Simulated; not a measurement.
# YbS (antiNiAs): equation of state

The task here is to estimate one member of a computed series from the others.

Computed with an electronic-structure code (DFT PBE, scalar-relativistic, plane waves, PAW, unless a step's input says otherwise).

1 further run of the same task is left out (it didn't finish). Runs told in other sessions of the task aren't counted.

**The structure to begin with**

It takes space group P6_3/mmc (No. 194, hexagonal). Conventional cell: a = 3.864 Å, b = 3.864 Å, c = 6.858 Å, α = 90.00°, β = 90.00°, γ = 120.00°. Yb (site symmetry -6m2) is surrounded by 6 S at 2.81 Å. Around S (site symmetry -3m) lie 6 Yb at 2.81 Å.

Structure file:

```xyz
4
Lattice="3.8639 0.0000 0.0000 -1.9319 3.3462 0.0000 0.0000 0.0000 6.8583" Properties=species:S:1:pos:R:3 pbc="T T T"
Yb    0.0000    2.2308    1.7146
Yb    1.9319    1.1154    5.1438
S     0.0000    0.0000    0.0000
S     0.0000    0.0000    3.4292
```

This cell comes from an earlier session at PBE: 22.169 Å³/atom at 0.00 GPa, on a 10×10×6 mesh.

Volume factors to run: 0.980, 1.020, 0.960, 1.040, 1.070, 1.100, 0.945.

Set-up of the first run:

Input file input.yaml:

```yaml
crystal:
  lattice:
    - [3.8379441366, 0.0, 0.0]
    - [-1.9189720683, 3.3237571206, 0.0]
    - [0.0, 0.0, 6.8123189386]
  atoms:
    - { symbol: Yb, position: [0.3333333333, 0.6666666667, 0.25] }
    - { symbol: Yb, position: [0.6666666667, 0.3333333333, 0.75] }
    - { symbol: S, position: [0.0, 0.0, 0.0] }
    - { symbol: S, position: [0.0, 0.0, 0.5] }
basis:
  ecutwfc: 420
  ecutrho_ratio: 4
kpoints:
  mp_grid: { grid: [10, 10, 6] }
hamiltonian:
  xc: pbe
scf:
  occupations: { method: gaussian, width: 0.05 }
output:
  forces: true
  stress: true
  eigenvalues: true
relax:
  f_tol: 0.01
  max_steps: 40
  cell: { stress_tol: 0.1, fix: [volume] }
```

Run with:

```sh
$ dft run input.yaml --threads 2 --pin off --max-ram 2662MiB --backend cpu --events-out ev --progress --plain --runs-dir out
```

Among the steps run: Volume × 0.980; Scaling the volume by 1.020; At 0.960 of the relaxed volume; Scaling the volume by 1.040; Scaling the volume by 1.070; Scaling the volume by 1.100; Volume × 0.945.

One table of the session follows, with a row left open; its other results are not shown here.

It belongs to the step «The fit». 

| volume (Å³/atom) | energy (meV/atom) | pressure (GPa) |
| --- | --- | --- |
| 20.949 | 13.51 | 3.72 |
| 21.282 | 6.95 | 2.59 |
| 21.725 | 1.68 | 1.23 |
| 22.169 | 0.00 | 0.00 |
| 22.612 | 1.54 | -1.10 |
| 23.055 | ? | ? |
| 23.720 | 17.43 | -3.39 |
| 24.385 | 33.88 | -4.50 |

Q: Estimate the row for volume (Å³/atom) = 23.055 from the others.

Worked estimate for «energy (meV/atom)». A straight line through the neighbours (22.612, 1.54) and (23.720, 17.43) gives 1.54 + (17.43 − 1.54) × (23.055 − 22.612) / (23.720 − 22.612) = 7.89; a parabola fitted to 4 rows on both sides gives 6.11.

**Answer.** energy (meV/atom): 5.98; pressure (GPa): -2.09. In «energy (meV/atom)» the line misses by +1.91 and the parabola by +0.13.

Wall-clock times with 4 atoms in the input, where recorded: PBE fixed-volume relaxation (7 runs), 11 to 23 s each; PBE single point, 29 s. They ran on 2 threads of Arm Neoverse V2. The times give a sense of scale, and aren't a controlled comparison. The hosts were shared with other jobs. The program was a development build.
